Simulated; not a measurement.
Method: DFT PBE, scalar-relativistic, plane waves, PAW. All cells share a 420 eV cutoff and Γ-centred k meshes spaced about 0.3 Å⁻¹ or finer (0.25 for metals, 2π included). No spin polarisation.

A search over trial structures of Ba3Mg2 gave this relaxed cell.

```
Ba Mg
1.0
     6.13102    0.00000    0.00000
    -3.06551    5.30962    0.00000
     0.00000    0.00000    7.55677
Ba Mg
3 2
Direct
  0.00000 0.00000 0.00000
  0.33333 0.66667 0.66060
  0.66667 0.33333 0.33940
  0.33333 0.66667 0.14010
  0.66667 0.33333 0.85990
```

Question: Is this structure dynamically stable?

Answer: As far as tested, yes. The phonons at Γ show no imaginary mode. (Phonon run: 6×6×4 k mesh, Gaussian smearing of 0.10 eV.) After random moves of the atoms it relaxes back. Other q points weren't tested. The optical modes at Γ run from 45 to 151 cm⁻¹. Ba on a site of symmetry -3m is surrounded by 6 Mg at 3.69 Å and 6 Ba at 4.37 Å; Ba on a site of symmetry 3m is surrounded by 1 Mg at 3.62 Å, 4 Mg at 3.85–3.93 Å and 6 Ba at 4.29–4.37 Å; Mg has 8 Ba at 3.62–3.93 Å and 3 Mg at 4.12 Å.

Phonons of metals hang on the k mesh and the smearing.

Wall-clock times, where recorded: PBE cell relaxation (5 atoms), 50 s on one thread; PBE phonon run, 1.8 min on 3 threads. They ran on Arm Neoverse V1. This isn't a like-for-like benchmark. The hosts were shared, and the program was a development build.
